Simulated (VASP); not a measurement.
# Results of a VASP single-point calculation on SnGe (strained zincblende)

POSCAR

```
Sn Ge
 1.0000000000000000
     0.0000000000000000    2.9773002301000000    3.0655891990000002
     2.9773002301000000    0.0000000000000000    3.0655891990000002
     2.9773002301000000    2.9773002301000000    0.0000000000000000
 Sn  Ge
   1   1
Cartesian
  0.0000000000000000  0.0000000000000000  0.0000000000000000
  1.4886501150500000  1.4886501150500000  1.5327945994999999
```

* gap between bands v and c: 0.00 eV
* least direct gap: 0.00 eV

Band v is the last that the valence electrons fill when counted band by band, and c is the next. Levels in eV from the top of v:

```json
{"point": "Γ", "v−1": "-0.05", "v": "0.00", "c": "0.00", "c+1": "2.45"}
{"point": "X", "v−1": "-2.97", "v": "-2.97", "c": "0.78", "c+1": "1.26"}
{"point": "K", "v−1": "-4.22", "v": "-2.73", "c": "1.14", "c+1": "3.81"}
{"point": "L", "v−1": "-1.60", "v": "-1.35", "c": "0.26", "c+1": "3.60"}
{"point": "W", "v−1": "-3.84", "v": "-3.79", "c": "4.15", "c+1": "4.21"}
```

Q: Which of these levels of theory gave these results?
A. LDA
B. PBE
C. HSE06
D. r²SCAN
E. PBEsol
F. PBE0
G. PBE with spin–orbit coupling

A: D.

The INCAR was:

```
NELM = 120
METAGGA = R2SCAN
ALGO = Normal
LCHARG = .FALSE.
ISIF = 2
LWAVE = .FALSE.
NSW = 0
IBRION = -1
LREAL = .FALSE.
PREC = Accurate
ISMEAR = -1
EDIFF = 1E-7
LASPH = .TRUE.
ENCUT = 520
SIGMA = 0.02
NBANDS = 21
```

The r2SCAN single point behind this (2 atoms in its input) took 4 min of wall time on one MPI rank of Intel Xeon Platinum 8488C. Command: `mpirun -np 1 vasp_std`. The host was shared with other jobs.
